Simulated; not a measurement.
Ribbons are cut from the relaxed GaN monolayer (P-6m2, bond 1.85 Å, gap on the mesh 2.15 eV); N counts dimer lines (armchair) or zigzag chains, and the edge energy is per length, the mean of both edges over the sheet. Caps count from half an H2 molecule.

Theory: DFT PBE, scalar-relativistic, plane waves, PAW.

Cutoff 420 eV, Gaussian smearing of 0.05 eV, energies at zero smearing, symmetry of each start kept, collinear spin where a moment is listed.

```tsv
start	atoms	k mesh	edge energy (eV/Å)	period (Å)	gap on the mesh (eV)	highest filled level or Fermi level under vacuum (eV)
zigzag, N = 3 with H caps, edge spins started parallel	8	1×1×17	0.015	3.216	2.85	5.43
zigzag, N = 3 with H caps, edge spins started opposed	8	1×1×17	0.015	3.216	2.85	5.43
zigzag, N = 5 with H caps, edge spins started opposed	12	1×1×17	0.015	3.214	2.51	5.38
```

Zero in every row: size of the moment (μB per cell).

An odd mesh misses points on the zone edge, so a gap read on it can be too wide.

Cost: 3 runs of about 10 core-minutes in all, on Intel Xeon 6975P-C (Granite Rapids) (shared hosts).